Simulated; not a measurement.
Level of theory: DFT PBE, scalar-relativistic, plane waves, PAW. Settings: cutoff 420 eV, Γ-centred meshes spaced at most about 0.3 Å⁻¹, and about 0.25 Å⁻¹ or finer for metals (2π included), Gaussian smearing. No spin polarisation.

Temperature and zero-point effects are left out.

Question: Which of these relaxed structures of Ge₃Cl is the lowest in energy?
A.

```
CELL_PARAMETERS angstrom
-1.91459 1.91459 6.04412
1.91459 -1.91459 6.04412
1.91459 1.91459 -6.04412
ATOMIC_POSITIONS crystal
Ge 0.50000 0.50000 0.00000
Ge 0.25000 0.75000 0.50000
Ge 0.75000 0.25000 0.50000
Cl 0.00000 0.00000 0.00000
```

B.

```
CELL_PARAMETERS angstrom
0.00000 3.40642 3.40642
3.40642 0.00000 3.40642
3.40642 3.40642 0.00000
ATOMIC_POSITIONS crystal
Ge 0.50000 0.50000 0.50000
Ge 0.25000 0.25000 0.25000
Ge 0.75000 0.75000 0.75000
Cl 0.00000 0.00000 0.00000
```

Answer: B. The other, A, lies 51 meV/atom higher. Forms: B BiF3 (D0_3) type, Fm-3m; A I4/mmm. Counting Ge atoms around Cl (those within 1.25 times the shortest such distance or 1.15 times the sum of covalent radii; a plus sign parts nearer from farther groups; the shortest distance is added where it is long for a bond): B has Cl 8+6 from 3.0 Å; A has Cl 4 from 2.7 Å. Both come from invented guesses. The lowest form computed isn't among them: it has space group P6_3/mmc (No. 194), 23.4 Å³/atom and lies 75 meV/atom below the best shown. Even the lowest of the cells shown lies +0.20 eV/atom against the elements.

No dispersion correction is applied, so the spacing and binding between layers, chains or molecules are poorly described (I4/mmm), and this can change margins and order among such cells. In Fm-3m, I4/mmm an odd number of electrons in the primitive cell allows no gap without spin; a larger cell or a magnetic state could open one. Cells relaxed within their symmetry can be saddle points. Some candidate types were left out of the draw beforehand, so a known form may be missing.
